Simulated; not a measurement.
# What a trial cell of HfCl₆ relaxes into

Computed with an electronic-structure code, DFT PBE, scalar-relativistic, plane waves, PAW. Cutoff 420 eV, Gaussian smearing, Γ-centred meshes. Cell and atoms relax first on a coarse mesh, the cell is then made exact in the group found at 0.06 to 0.08 Å, and last on a converged mesh; the steps can't lower the symmetry of their start. No spin polarisation.

This trial cell of HfCl₆ was written down by chemical analogy (P2/c, No. 13). Its size is a guess.

```
CELL_PARAMETERS angstrom
8.00000 0.00000 0.00000
0.00000 7.40000 0.00000
0.00000 0.00000 6.20000
ATOMIC_POSITIONS crystal
Hf 0.00000 0.86500 0.75000
Hf 0.00000 0.13500 0.25000
Cl 0.50000 0.25000 0.25000
Cl 0.50000 0.52000 0.25000
Cl 0.50000 0.75000 0.75000
Cl 0.50000 0.48000 0.75000
Cl 0.83000 0.64000 0.59500
Cl 0.17000 0.64000 0.90500
Cl 0.82000 0.87200 0.08000
Cl 0.18000 0.87200 0.42000
Cl 0.17000 0.36000 0.40500
Cl 0.83000 0.36000 0.09500
Cl 0.18000 0.12800 0.92000
Cl 0.82000 0.12800 0.58000
```

Formation energies are uncorrected and refer to the elements' standard structures at the same level (Cl₂ as a molecule).

Q: Describe the relaxed structure.

A: The symmetry stays P2/c (No. 13). The volume per atom grows by 55.8 %, from 26.2 to 40.8 Å³. The shortest distance stays 2.00 Å (Cl–Cl). Conventional cell: a = 11.027 Å, b = 8.074 Å, c = 6.558 Å, β = 101.6°. Around Hf lie 2 Cl at 2.32 Å, 2 Cl at 2.51 Å and 2 Cl at 2.66 Å; around Cl on a site of symmetry 2 lies 1 Cl at 2.00 Å; Cl on a second site of symmetry 2 has 1 Cl at 2.00 Å; around Cl on a site of symmetry 1 lies 1 Hf at 2.32 Å; Cl on a second site of symmetry 1 is surrounded by 2 Hf at 2.51–2.66 Å.

```cif
data_structure
_symmetry_space_group_name_H-M 'P 1'
_symmetry_Int_Tables_number 1
_cell_length_a 11.0274
_cell_length_b 8.0744
_cell_length_c 6.5577
_cell_angle_alpha 90.000
_cell_angle_beta 101.648
_cell_angle_gamma 90.000
_cell_volume 571.87
loop_
_atom_site_label
_atom_site_type_symbol
_atom_site_fract_x
_atom_site_fract_y
_atom_site_fract_z
_atom_site_occupancy
Hf1 Hf 0.00000 0.85496 0.75000 1
Hf2 Hf 0.00000 0.14504 0.25000 1
Cl1 Cl 0.50000 0.27880 0.25000 1
Cl2 Cl 0.50000 0.52660 0.25000 1
Cl3 Cl 0.50000 0.72120 0.75000 1
Cl4 Cl 0.50000 0.47340 0.75000 1
Cl5 Cl 0.85458 0.66948 0.57573 1
Cl6 Cl 0.14542 0.66948 0.92427 1
Cl7 Cl 0.87672 0.89916 0.02887 1
Cl8 Cl 0.12328 0.89916 0.47113 1
Cl9 Cl 0.14542 0.33052 0.42427 1
Cl10 Cl 0.85458 0.33052 0.07573 1
Cl11 Cl 0.12328 0.10084 0.97113 1
Cl12 Cl 0.87672 0.10084 0.52887 1
```

Q: Give its energy and gap.

A:

- Energy over the elements: −1.333 eV/atom
- Gap on the 2×4×4 mesh of the 14-atom cell: 2.65 eV

The last run used Gaussian smearing of 0.02 eV. Weakly bound directions are ill-defined at this level, which has no dispersion term. These runs have no spin–orbit coupling, which can matter for Hf. Kohn–Sham gaps at this level usually fall short of measured ones. A later test with randomly moved atoms ended 12 meV/atom lower on a coarse mesh, in P1 at a loose tolerance, which is no clear verdict on its stability. Another cell of the same search, in P1, lies 16 meV/atom lower, so this cell isn't the stable form at this level.

Cost: 3 of the runs behind this (PBE cell relaxation; inputs of 14 atoms) needed 18 s to 5 min of wall time each, on 1 to 4 threads of AMD EPYC 9R45 (Zen 5). Launch command of the longest: `dft run input.yaml --threads 1 --pin off --max-ram 2560MiB --backend cpu --events-out ev --progress --plain --runs-dir out`. The hosts were shared with other jobs. The program was a development build.
